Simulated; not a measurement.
# Calculated quadrupolar parameters for MgH₁₂SO₉

The cell is a diffraction structure from the COD, ions relaxed with PBE at fixed cell.

```cif
data_MgH12SO9
_symmetry_space_group_name_H-M 'R3:H'
_symmetry_Int_Tables_number 146
_cell_length_a 8.8027
_cell_length_b 8.8027
_cell_length_c 9.0552
_cell_angle_alpha 90.000
_cell_angle_beta 90.000
_cell_angle_gamma 120.000
loop_
_atom_site_label
_atom_site_type_symbol
_atom_site_symmetry_multiplicity
_atom_site_Wyckoff_symbol
_atom_site_fract_x
_atom_site_fract_y
_atom_site_fract_z
Mg Mg 3 a 0.0000 0.0000 0.0026
H2 H 9 b 0.2668 0.3477 0.5450
H5 H 9 b 0.9763 0.8182 0.7501
H8 H 9 b 0.5550 0.5202 0.4958
H11 H 9 b 0.7642 0.6375 0.4998
S S 3 a 0.0000 0.0000 0.4967
O15 O 9 b 0.1801 0.1291 0.5694
O18 O 9 b 0.3356 0.4763 0.5237
O21 O 9 b 0.6646 0.5313 0.4558
```

One atom of each set is listed; the run and its k-mesh use a cell of 23 atoms with edges of 5.91, 5.91, 5.91 Å.

All values are calculated (DFT, r2SCAN, plane waves and PAW, scalar-relativistic, 500 eV cutoff, Γ-centred 4×4×4 k-points, Fermi–Dirac smearing 0.02 eV), not measured.

V_zz is the principal component of the electric field gradient with the largest magnitude, η = (V_xx − V_yy)/V_zz and C_Q = eQV_zz/h. ν_Q = 3|C_Q|/[2I(2I − 1)].

²⁵Mg: I = 5/2, Q = 199.4 mb; ²H: I = 1, Q = 2.858 mb; ³³S: I = 3/2, Q = -69.40 mb; ¹⁷O: I = 5/2, Q = -25.58 mb. Quadrupole moments are those of Pyykkö's year-2017 table.

| site | atoms | first shell | C_Q (MHz) | η | ν_Q (MHz) |
| --- | --- | --- | --- | --- | --- |
| Mg | 1 | 6 O at 2.06–2.14 Å | 0.029 | 0.00 | 0.004 |
| H2 | 3 | 1 O at 1.00 Å; also 1 O at 1.69 Å | 0.194 | 0.13 | 0.291 |
| H5 | 3 | 1 O at 1.01 Å; also 1 O at 1.65 Å | 0.177 | 0.15 | 0.266 |
| H8 | 3 | 1 O at 0.99 Å; also 1 O at 1.79 Å | 0.219 | 0.15 | 0.328 |
| H11 | 3 | 1 O at 0.99 Å; also 1 O at 1.73 Å | 0.210 | 0.15 | 0.316 |
| S | 1 | 3 O at 1.56 Å | 35.9 | 0.00 | 18.0 |
| O15 | 3 | 1 S at 1.56 Å; also 3 H at 1.65–1.73 Å | -7.99 | 0.05 | 1.20 |
| O18 | 3 | 2 H at 1.00–1.01 Å, 1 Mg at 2.14 Å; also 1 H at 1.79 Å | 7.30 | 0.77 | 1.09 |
| O21 | 3 | 2 H at 0.99 Å, 1 Mg at 2.06 Å | 8.89 | 0.69 | 1.33 |

An axis of threefold or higher order runs through Mg and S, so V_zz lies along it and η is zero. At H2, H5, H8 and H11 V_zz points along its bond to O (within 3°) in each case. At O15 V_zz points along its bond to S (within 2°). At O21 V_zz stands upright on the plane through its three neighbours (within 5°).

The largest force is 0.7 eV/Å, so the atoms aren't at the calculated equilibrium and relaxing them would move these values. The lattice is static: at room temperature water may turn and average the couplings of its hydrogen.

The run took 32 s of wall time (32 s of CPU time) and 0.85 GiB at its peak, on 1 thread of Intel Xeon 6975P-C (Granite Rapids) (x86_64; 48 cores open to the job, memory cap 2.5 GiB, no GPU), a shared host with a load of 0.5 a core.
